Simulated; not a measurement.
Theory: DFT PBE, scalar-relativistic, plane waves, PAW. All cells share a 420 eV cutoff and Γ-centred k meshes spaced at most about 0.3 Å⁻¹ (about 0.25 or finer for metals, 2π included). No spin polarisation.

Each guess is relaxed in cell and atoms at zero pressure, on a coarse mesh first where it starts far from rest and then on a converged one. The steps can't lower the symmetry of the start, but it can rise. Energies are static (0 K, no zero-point motion).

Two unrelaxed guesses for In2As3:

A.

```
In As
1.0
     3.80847    0.00000    0.00000
     0.00000    3.80847    0.00000
     0.00000    0.00000    7.78474
In As
2 3
Direct
  0.50000 0.00000 0.26216
  0.00000 0.50000 0.73784
  0.00000 0.50000 0.36525
  0.50000 0.00000 0.63475
  0.50000 0.50000 0.00000
```

B.

```
In As
1.0
     4.75549    0.00000    0.00000
    -2.37775    4.11838    0.00000
     0.00000    0.00000    5.74181
In As
2 3
Direct
  0.33333 0.66667 0.13800
  0.66667 0.33333 0.86200
  0.00000 0.00000 0.00000
  0.33333 0.66667 0.62500
  0.66667 0.33333 0.37500
```

Task: Where do they end, and which end is lower?

Result: B ends lower, by 48 meV/atom. A: P-4m2 at 22.6 Å³/atom → P-4m2 at 25.0 Å³/atom; B: P-3m1 at 22.5 Å³/atom → P-3m1 at 29.0 Å³/atom. Counting As atoms around In (those within 1.25 times the shortest such distance or 1.15 times the sum of covalent radii; a plus sign parts nearer from farther groups), the end of A has In 4+3 and the end of B has In 4. The end of A and the end of B both hold As–As nets. End of A. Conventional cell: a = 3.851 Å, c = 8.445 Å. In has 4 As at 3.03 Å, 4 In at 3.52 Å, 3 As at 3.57–3.66 Å and 4 In at 3.85 Å; As on a site of symmetry 2mm is surrounded by 2 As at 2.61 Å, 4 In at 3.03 Å and 1 In at 3.57 Å; As on a site of symmetry -4m2 is surrounded by 4 As at 2.61 Å and 4 In at 3.66 Å. End of B. Conventional cell: a = 4.488 Å, c = 8.300 Å. Around In lie 4 As at 2.76–2.91 Å; around As on a site of symmetry -3m lie 6 In at 2.91 Å; As on a site of symmetry 3m has 3 As at 2.59 Å and 1 In at 2.76 Å.

Cells without such a test can be saddle points. Shaken at random and relaxed again, the end of B came back. Even the lowest of the cells shown lies +0.06 eV/atom against the elements. In P-3m1, P-4m2 an odd number of electrons in the primitive cell allows no gap without spin; a larger cell or a magnetic state could open one. Some types were kept out of the candidates beforehand, so the set may lack a known form.
